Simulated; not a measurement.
**BaS (zincblende type): how the settings move a single-point run**

Question: which choices in the input matter for BaS (zincblende type)?

Computed with an electronic-structure code (reference: DFT, r2SCAN, all-electron LAPW, scalar-relativistic, unless a step's input says otherwise).

## Step 1: The starting structure

Symmetry: F-43m, No. 216, cubic system. The conventional cell has a = 7.032 Å, b = 7.032 Å, c = 7.032 Å, α = 90.00°, β = 90.00°, γ = 90.00°. Ba (site symmetry -43m) is surrounded by 4 S at 3.05 Å. S (site symmetry -43m) has 4 Ba at 3.05 Å as nearest neighbours.

As a file:

```
Ba S
1.0
     0.00000    3.51614    3.51614
     3.51614    0.00000    3.51614
     3.51614    3.51614    0.00000
Ba S
1 1
Direct
  0.00000 0.00000 0.00000
  0.25000 0.25000 0.25000
```

## Step 2: Baseline

input.yaml reads:

```yaml
crystal:
  lattice:
    - [0.0, 3.5161364223, 3.5161364223]
    - [3.5161364223, 0.0, 3.5161364223]
    - [3.5161364223, 3.5161364223, 0.0]
  atoms:
    - { symbol: Ba, position: [0.0, 0.0, 0.0] }
    - { symbol: S, position: [0.25, 0.25, 0.25] }
kpoints:
  mp_grid: { grid: [9, 9, 9] }
  band_path:
    path:
      - [0.0, 0.0, 0.0]
      - [-0.5, -0.5, 0.0]
      - [-0.375, -0.375, 0.25]
      - [-0.375, 0.0, 0.375]
      - [0.0, 0.0, 0.0]
      - [0.0, 0.0, 0.5]
      - [-0.5, -0.25, 0.25]
      - [-0.5, -0.5, 0.0]
    npoints: 5
scf:
  occupations: { method: fermi_dirac, width: 0.08 }
hamiltonian:
  xc: r2scan
  pseudopotentials: { kind: all_electron, lapw: { basis_error: 0.00025 } }
output:
  forces: true
  stress: true
  eigenvalues: true
```

On the command line:

```
$ dft run input.yaml --threads 1 --pin off --max-ram 2048MiB --backend cpu --events-out ev --progress --plain --runs-dir out
```

## Step 3: Changing settings: symmetry.detect false, mp_grid.grid [4, 4, 4]

Changes to input.yaml since step 2:

```diff
@@ -8,4 +8,5 @@
     - { symbol: S, position: [0.25, 0.25, 0.25] }
+  symmetry: { detect: false }
 kpoints:
-  mp_grid: { grid: [9, 9, 9] }
+  mp_grid: { grid: [4, 4, 4] }
   band_path:
```

**Question.** What will these runs give? Wanted: for each run, ending; energy change; pressure; gap; force.

**Answer**, as computed:

```tsv
run	ending	energy change	pressure (GPa)	gap (eV)	force (eV/Å)	cycles	time
reference	converged	0	0.1	3.10	0.00	9	17 s
1: symmetry.detect false, mp_grid.grid [4, 4, 4]	converged	-0.1 meV/atom	0.1	3.07	0.00	9	21 s
```

Residual by cycle in the longest SCF loop of each run; runs are numbered as in the table. The quantity is the density residual dr2, in eV.

```tsv
cycle	reference	run 1
1	2.62	2.62
2	0.0778	0.0779
3	0.0531	0.0531
4	0.00108	0.00108
5	1.9e-5	1.9e-5
6	6.6e-7	6.7e-7
7	5.5e-9	6.1e-9
```

Changing the use of symmetry and k-point mesh moves the energy by -0.1 meV/atom, and the gap on the mesh goes from 3.10 to 3.07 eV. Sampling errors of the energy have no fixed sign. A gap read on a mesh depends on which points the mesh holds, and a coarse mesh shifts the density too. The gap of the reference lacks spin-orbit coupling, though the cell holds Ba.

The gaps are Kohn-Sham values of a semilocal functional, not quasiparticle or optical gaps. Such gaps usually fall short of the measured ones.

Timing: of two timed runs behind this (inputs of 2 atoms), the shorter took 17 s of wall time and the longer 21 s, on one thread (processor not recorded). The program was a development build.
